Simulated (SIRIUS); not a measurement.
Input of a SIRIUS 7.12.0 run:

Contents of run.py:

```python
import json, subprocess
import numpy as np
from ase import Atoms
from ase.io import read
from ase.calculators.calculator import Calculator, all_changes
from ase.units import Bohr, Hartree, GPa
from ase.optimize import BFGS
from ase.filters import FrechetCellFilter

class Sirius(Calculator):
    """Writes sirius.json, runs sirius.scf and reads out.json."""
    implemented_properties = ["energy", "free_energy", "forces", "stress", "magmom"]

    def __init__(self, config, files):
        super().__init__()
        self.config, self.files, self.calls = config, files, 0

    def calculate(self, atoms=None, properties=["energy"], system_changes=all_changes):
        super().calculate(atoms, properties, system_changes)
        symbols = atoms.get_chemical_symbols()
        types = list(dict.fromkeys(symbols))
        order = [i for t in types for i, s in enumerate(symbols) if s == t]
        frac = atoms.get_scaled_positions(wrap=False)
        m = atoms.get_initial_magnetic_moments()
        m = m if m.ndim == 2 else np.c_[0 * m, 0 * m, m]
        spin = self.config["parameters"]["num_mag_dims"] > 0
        rows = {t: [list(frac[i]) + (list(m[i]) if spin else []) for i in order if symbols[i] == t] for t in types}
        cell = {"lattice_vectors": (atoms.cell[:] / Bohr).tolist(), "atom_types": types, "atom_files": self.files, "atoms": rows}
        json.dump({**self.config, "unit_cell": cell}, open("sirius.json", "w"), indent=1)
        self.calls += 1
        with open(f"sirius_{self.calls:03d}.out", "w") as log:
            subprocess.run(["sirius.scf", "--input=sirius.json", "--output=out.json"], stdout=log, stderr=subprocess.STDOUT, check=True)
        gs = json.load(open("out.json"))["ground_state"]
        if not gs["converged"]:
            raise RuntimeError("SCF did not converge")
        self.results = {"energy": gs["energy"]["free"] * Hartree, "free_energy": gs["energy"]["free"] * Hartree}
        if "forces" in gs:
            f = np.zeros((len(atoms), 3))
            f[order] = np.array(gs["forces"]) * Hartree / Bohr
            self.results["forces"] = f
        if "stress" in gs:
            s = np.array(gs["stress"]) * Hartree / Bohr**3
            self.results["stress"] = s.flat[[0, 4, 8, 5, 2, 1]]
        if spin:
            self.results["magmom"] = gs["magnetisation"]["total"][2]

atoms = read("POSCAR")

config = {
    "control": {
        "processing_unit": 'cpu',
        "verbosity": 1,
        "print_forces": True,
        "print_stress": True,
    },
    "parameters": {
        "electronic_structure_method": 'pseudopotential',
        "xc_functionals": ['XC_GGA_X_PBE', 'XC_GGA_C_PBE'],
        "gk_cutoff": 9.6,
        "pw_cutoff": 19.2,
        "ngridk": [5, 5, 4],
        "shiftk": [0, 0, 0],
        "smearing": 'fermi_dirac',
        "smearing_width": 0.0018374661,
        "num_bands": 20,
        "num_mag_dims": 0,
        "num_dft_iter": 100,
        "energy_tol": 1e-08,
        "density_tol": 1e-06,
    },
    "iterative_solver": {
        "type": 'davidson',
        "min_tolerance": 1e-10,
    },
    "mixer": {
        "type": 'anderson',
        "beta": 0.7,
        "max_history": 8,
    },
    "settings": {
        "tol_ne": 1e-10,
        "pseudo_grid_cutoff": 6.5,
    },
}
dft = Sirius(config, {'O': 'O.json', 'Cu': 'Cu.json'})
atoms.calc = dft
results = {"symbols": atoms.get_chemical_symbols(), "cell": atoms.cell[:].tolist(), "frac": atoms.get_scaled_positions(wrap=False).tolist(), "steps": []}

def note():
    results["steps"].append({"energy": atoms.get_potential_energy(), "cell": atoms.cell[:].tolist(), "positions": atoms.positions.tolist(),
                             "forces": atoms.get_forces().tolist(), "stress": atoms.get_stress().tolist()})
    json.dump(results, open("results.json", "w"))

opt = BFGS(FrechetCellFilter(atoms, scalar_pressure=0.0 * GPa))
opt.attach(note)
results["converged"] = bool(opt.run(fmax=0.02, steps=30))
print("converged:", results["converged"])
print("cell parameters:", atoms.cell.cellpar().round(5))
print("volume per atom (A^3):", round(atoms.get_volume() / len(atoms), 4))
print(atoms.get_scaled_positions().round(6))
json.dump(results, open("results.json", "w"))
```

The input POSCAR:

```
CuO
1.0
    2.8363251100      0.0000000000      0.0000000000
   -1.4181625500      2.4563296000      0.0000000000
    0.0000000000      0.0000000000      2.7681127800
Cu O
1 1
Direct
    0.0000000000      0.0000000000      0.0000000000
    0.6666666667      0.3333333333      0.5000000000
```

Potentials or basis: PseudoDojo 0.4.1 PBE standard (scalar relativistic).

The run is started by

```bash
$ upf_to_json O.upf
$ upf_to_json Cu.upf
$ OMP_NUM_THREADS=4 python run.py
```

Question: Estimate the relaxed volume.

Answer: 9.69 Å³/atom.

Question: What does it give for the relaxed cell?

Answer: a = 2.893 Å, b = 2.893 Å, c = 2.674 Å, α = 90.00°, β = 90.00°, γ = 120.00°.

Question: Estimate the space group after relaxing (to 0.05 Å).

Answer: P-6m2 (No. 187).

Question: Estimate the band gap on the k mesh.

Answer: None (metal or under the smearing width).

Final structure:
```cif
data_structure
_symmetry_space_group_name_H-M 'P 1'
_symmetry_Int_Tables_number 1
_cell_length_a 2.8926
_cell_length_b 2.8926
_cell_length_c 2.6737
_cell_angle_alpha 90.000
_cell_angle_beta 90.000
_cell_angle_gamma 120.000
_cell_volume 19.37
loop_
_atom_site_label
_atom_site_type_symbol
_atom_site_fract_x
_atom_site_fract_y
_atom_site_fract_z
_atom_site_occupancy
Cu1 Cu 0.00000 0.00000 0.00000 1
O1 O 0.66667 0.33333 0.50000 1
```

Caveat: the k mesh is coarse (spacing up to 0.57 Å⁻¹), so the values aren't converged; an odd number of electrons without spin polarisation forces a metal; a magnetic or distorted state may lie lower; the run has no spin polarisation; semilocal functionals often make such compounds metallic where correlation or magnetic order opens a gap, which also shifts bond lengths. With open d or f shells a metallic result of PBE can be an artefact of self-interaction; +U or a hybrid may open a gap.

The PBE cell relaxation behind this (2 atoms in its input) took 20 s of wall time on 4 threads of Intel Xeon 6975P-C (Granite Rapids). The host was shared with other jobs, which can slow a run.
